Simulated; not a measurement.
# TiGe2 — electric field gradients

The cell is a structure deposited in the COD, its atoms then relaxed with PBE in this cell.

```cif
data_TiGe2
_symmetry_space_group_name_H-M 'Fddd:1'
_symmetry_Int_Tables_number 70
_cell_length_a 5.0300
_cell_length_b 8.5940
_cell_length_c 8.8640
_cell_angle_alpha 90.000
_cell_angle_beta 90.000
_cell_angle_gamma 90.000
loop_
_atom_site_label
_atom_site_type_symbol
_atom_site_symmetry_multiplicity
_atom_site_Wyckoff_symbol
_atom_site_fract_x
_atom_site_fract_y
_atom_site_fract_z
Ti Ti 8 a 0.0000 0.0000 0.0000
Ge Ge 16 g 0.5000 0.5000 0.6700
```

One atom of each set is listed; the run and its k-mesh use a cell of 6 atoms with edges of 6.17, 5.10, 4.98 Å.

Computed with an electronic-structure code: DFT, LDA, plane waves and PAW, scalar-relativistic, 420 eV cutoff, Γ-centred 12×12×12 k-points, Fermi–Dirac smearing 0.05 eV.

C_Q = eQV_zz/h, which is 24.18 MHz for Q = 1 b and V_zz = 10²¹ V/m²; η = (V_xx − V_yy)/V_zz.

Ti-49: I = 7/2, Q = 247.0 mb; ⁷³Ge: I = 9/2, Q = -196.0 mb. Quadrupole moments are those of Pyykkö's year-2017 table.

Task: What field gradients does the calculation give at each kind of site?

Result: 

| site | atoms | first shell | V_xx, V_yy, V_zz (10²¹ V/m²) | η | C_Q (MHz) |
| --- | --- | --- | --- | --- | --- |
| Ti | 2 | 10 Ge at 2.59–2.93 Å | 0.58, 2.75, -3.33 | 0.65 | -19.9 |
| Ge | 4 | 5 Ti at 2.59–2.93 Å, 9 Ge at 2.61–3.33 Å | 4.47, 7.69, -12.16 | 0.26 | 57.6 |

At this cell the LDA pressure is -5 GPa (principal stresses up to 10 GPa in size), so with LDA the cell would shrink if it were relaxed. With no gap above 0.1 eV, as in a metal, the gradients converge slowly in k; expect changes of a tenth or more on a denser mesh.

Hardware: 1 thread of Intel Xeon Platinum 8488C (Sapphire Rapids) (x86_64; 16 cores open to the job, memory cap 3.0 GiB, no GPU), a shared host with a load of 0.4 a core. Wall time 82 s, CPU time 78 s, peak memory 1.1 GiB.
